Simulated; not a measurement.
## ThSi2

Method: r²SCAN, scalar-relativistic; no spin polarisation; PAW, 500 eV, 10×10×10 k-mesh, Gaussian smearing of 0.05 eV. The datasets are the program's generated set soft_2.

```
Th Si
1.0
    -2.06812    2.06812    7.20085
     2.06812   -2.06812    7.20085
     2.06812    2.06812   -7.20085
Th Si
2 4
Direct
  0.00000 0.00000 0.00000
  0.75000 0.25000 0.50000
  0.41659 0.41659 0.00000
  0.16659 0.66659 0.50000
  0.33341 0.83341 0.50000
  0.58341 0.58341 0.00000
```

The compound is reported in the structure type of the start.

Cell and atoms are those of this level's equilibrium.

The cell has space group I4_1/amd (read at 0.01 Å). In it the stress is -0.01, -0.01, 0.01, 0.00, 0.00, 0.00 GPa and the largest force component 0.003 eV/Å. Each change below starts from this cell, without further relaxation. Stress is in GPa, positive in compression, in the order xx, yy, zz, yz, xz, xy; energies are counted from the cell above and are free energies with the smearing's entropy, which match forces and stress in a metal.

**Question.** What happens when atom 5 (Si) is moved by 0.05 Å along y?

**Answer.** The energy changes by 6.0 meV per cell, and the force on it along the shift is -0.239 eV/Å (−F/u = 4.79 eV/Å²). Stress: 0.00, 0.01, 0.03, -0.08, 0.00, 0.00.
| atom | Fx (eV/Å) | Fy | Fz |
| --- | --- | --- | --- |
| Th1 | 0.000 | 0.083 | 0.007 |
| Th2 | 0.000 | 0.156 | -0.007 |
| Si3 | 0.000 | -0.021 | -0.002 |
| Si4 | 0.000 | 0.000 | 0.006 |
| Si5 | 0.000 | -0.239 | -0.002 |
| Si6 | 0.000 | 0.021 | -0.003 |
In a harmonic crystal the energy would rise by −½F·u = ½ × 4.79 × 0.05² eV = 6.0 meV, which matches.

**Question.** What stress follows from an engineering strain of -1 % in xx, atoms carried along?

**Answer.** 1.95, 0.74, 0.80, 0.00, 0.00, 0.00 GPa; the energy changes by 7.4 meV per cell.
```
atom  Fx (eV/Å)     Fy      Fz
 Th1      0.000  0.000  -0.008
 Th2      0.000  0.000   0.008
 Si3      0.000  0.000   0.061
 Si4      0.000  0.000  -0.023
 Si5      0.000  0.000  -0.061
 Si6      0.000  0.000   0.023
```
The change of the stress over the strain gives a clamped-atom stiffness of about 196 GPa for this component, a secant value that lies under the elastic constant in tension and over it in compression, by several per cent for each per cent of strain.
In a harmonic crystal the energy would rise by V(½Cε² − σ₀ε), with σ₀ the stress of the unstrained cell, = 7.5 meV, which matches.

**Question.** All atoms and the cell are disturbed at random:
```xyz
6
Lattice="-2.0638 1.9914 7.1884 2.0903 -2.0936 7.2254 2.0399 2.0698 -7.2177" Properties=species:S:1:pos:R:3 pbc="T T T"
Th    0.0262    0.0032    0.0460
Th   -0.0186    1.9982    3.5616
Si    0.0520   -0.0460    5.9842
Si    2.0656   -0.0237    2.3974
Si    2.0418   -0.0764    4.8127
Si   -0.0022   -0.0275    8.4152
```
Give the energy change, the stress and the forces.

**Answer.** 80.5 meV per cell; stress 2.12, 3.71, 1.64, 1.02, -0.27, 0.98 GPa.
```tsv
atom	Fx (eV/Å)	Fy	Fz
Th1	-0.154	0.040	-0.369
Th2	-0.049	-0.085	0.227
Si3	-0.536	0.021	0.232
Si4	0.049	0.249	0.277
Si5	0.541	0.160	-0.081
Si6	0.150	-0.385	-0.286
```

For elements this heavy, spin–orbit coupling would shift levels and gaps; it isn't included here.

Timing: 4 timed runs behind this (r2SCAN single point; inputs of 6 atoms) took 11 to 41 s of wall time each, on 8 threads (processor not recorded). The program was a development build.
